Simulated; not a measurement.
The calculation used DFT PBE, scalar-relativistic, plane waves, PAW. All cells share a 420 eV cutoff and Γ-centred k meshes spaced at most about 0.3 Å⁻¹ (2π included). No spin polarisation.

All energies are static (0 K, no zero-point motion).

Compare these two cells of ZnCd2S3, each relaxed at this level.

A.

```cif
data_structure
_symmetry_space_group_name_H-M 'P6_3mc'
_symmetry_Int_Tables_number 186
_cell_length_a 4.0674
_cell_length_b 4.0674
_cell_length_c 20.1248
_cell_angle_alpha 90.000
_cell_angle_beta 90.000
_cell_angle_gamma 120.000
_cell_volume 288.34
loop_
_atom_site_label
_atom_site_type_symbol
_atom_site_symmetry_multiplicity
_atom_site_Wyckoff_symbol
_atom_site_fract_x
_atom_site_fract_y
_atom_site_fract_z
_atom_site_occupancy
Zn1 Zn 2 a 0.00000 0.00000 0.99998 1
Cd1 Cd 2 b 0.33333 0.66667 0.16385 1
Cd2 Cd 2 b 0.66667 0.33333 0.33823 1
S1 S 2 a 0.00000 0.00000 0.11690 1
S2 S 2 b 0.33333 0.66667 0.29058 1
S3 S 2 b 0.66667 0.33333 0.46546 1
```

B.

```cif
data_structure
_symmetry_space_group_name_H-M 'P6_3mc'
_symmetry_Int_Tables_number 186
_cell_length_a 4.0680
_cell_length_b 4.0680
_cell_length_c 20.1031
_cell_angle_alpha 90.000
_cell_angle_beta 90.000
_cell_angle_gamma 120.000
_cell_volume 288.10
loop_
_atom_site_label
_atom_site_type_symbol
_atom_site_symmetry_multiplicity
_atom_site_Wyckoff_symbol
_atom_site_fract_x
_atom_site_fract_y
_atom_site_fract_z
_atom_site_occupancy
Zn1 Zn 2 b 0.66667 0.33333 0.33325 1
Cd1 Cd 2 a 0.00000 0.00000 0.99712 1
Cd2 Cd 2 b 0.33333 0.66667 0.17164 1
S1 S 2 a 0.00000 0.00000 0.12397 1
S2 S 2 b 0.33333 0.66667 0.29898 1
S3 S 2 b 0.66667 0.33333 0.45005 1
```

Question: Which arrangement of the elements on these sites is preferred, and by what margin?

Answer: They are level within the accuracy (1 meV/atom apart, with B the lower in these runs). The two share one framework of sites and differ in which element sits where. A has space group P6_3mc (No. 186), 24.0 Å³/atom and a gap of 1.18 eV on its mesh; B has space group P6_3mc (No. 186), 24.0 Å³/atom and a gap of 1.18 eV. Counting S atoms around Cd and Zn (those within 1.25 times the shortest such distance or 1.15 times the sum of covalent radii, 1.27 where that leaves under three), A and B both have Zn 4, Cd 4. Both come from invented guesses. Shaken at random and relaxed again, B came back. The lowest form computed isn't among them: it has Zn and Cd ordered on wurtzite sites, space group Cmc2_1 (No. 36), 23.9 Å³/atom and lies 23 meV/atom below the best shown.

Kohn–Sham gaps at this level usually fall short of measured ones.
